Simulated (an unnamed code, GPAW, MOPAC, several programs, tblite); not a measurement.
Many methods on one cell: Y2CF2 (MXene monolayer)

Y2CF2 (MXene monolayer), relaxed with r2SCAN in the unnamed code, was computed with several methods. In-plane lattice: a = 3.565 Å, b = 3.565 Å, γ = 120.0°; thickness between the outer nuclei 5.05 Å. C has 6 Y at 2.47 Å; Y has 3 F at 2.36 Å and 3 C at 2.47 Å; F has 3 Y at 2.36 Å. All values are calculated for a non-magnetic cell, which may be hypothetical.

```cif
data_structure
_symmetry_space_group_name_H-M 'P 1'
_symmetry_Int_Tables_number 1
_cell_length_a 3.5654
_cell_length_b 3.5654
_cell_length_c 33.2000
_cell_angle_alpha 90.000
_cell_angle_beta 90.000
_cell_angle_gamma 120.000
_cell_volume 365.51
loop_
_atom_site_label
_atom_site_type_symbol
_atom_site_fract_x
_atom_site_fract_y
_atom_site_fract_z
_atom_site_occupancy
C1 C 0.00000 0.00000 0.30120 1
Y1 Y 0.33333 0.66667 0.34250 1
Y2 Y 0.66667 0.33333 0.25991 1
F1 F 0.66667 0.33333 0.37729 1
F2 F 0.33333 0.66667 0.22512 1
```
Periodic in the plane only; c spans the vacuum.

Gaps and times are for a single point on this cell. Times are rough, from shared hosts (Arm Neoverse V1), and each method has its own mesh and cell size. A dagger marks a closed or tiny gap in a crystal that DFT finds insulating: a failure of the method or a wrong SCF state. PM6 (MOPAC): levels, charges or heat of formation failed a check of plausibility, so no values are given. PM6 (MOPAC), PM7 (MOPAC), GFN1-xTB (tblite) treat a cluster of cells at its zone centre, which samples few k points: where these miss a band edge, the gap comes out too large for that reason alone. Gaps from k meshes are read at a limited set of points (mesh, symmetry points, PBE's band edges), so each method's own least gap may be somewhat smaller. xTB and the PM methods were fitted mostly to molecules, and can miss a solid's gap by electronvolts. GLLB-SC's gap includes the derivative discontinuity. d marks a direct gap, i an indirect one (no mark: not told apart), a dash a value that wasn't computed or didn't pass its checks.

```json
{"method": "GFN1-xTB (tblite)", "kind": "tight binding", "gap (eV)": "0.00†", "atoms computed": "45"}
{"method": "light PBE (260 eV, its own mesh)", "kind": "light plane-wave", "gap (eV)": "1.15 i", "atoms computed": "5", "processor time": "4.1 s"}
{"method": "PM7 (MOPAC)", "kind": "semi-empirical", "gap (eV)": "6.90", "atoms computed": "45"}
{"method": "PM6 (MOPAC)", "kind": "semi-empirical", "gap (eV)": "–", "atoms computed": "45"}
{"method": "PBE", "kind": "semilocal", "gap (eV)": "1.13 i", "atoms computed": "5", "processor time": "17 s"}
{"method": "r2SCAN", "kind": "semilocal", "gap (eV)": "1.42 i", "atoms computed": "5", "processor time": "44 s"}
{"method": "GLLB-SC (GPAW)", "kind": "model potential", "gap (eV)": "2.50", "atoms computed": "5"}
```

Against r2SCAN (1.42 eV) and with closed or daggered gaps left aside, the nearest gap at the points sampled is that of light PBE (260 eV, its own mesh) (-0.27 eV) and the farthest that of PM7 (MOPAC) (+5.48 eV). r2SCAN is only a yardstick of convenience: semilocal gaps usually lie below measured ones, which GLLB-SC and hybrids aim to mend.

Runs without a result: GFN2-xTB (tblite) (single point).

Spin-orbit coupling is left out.
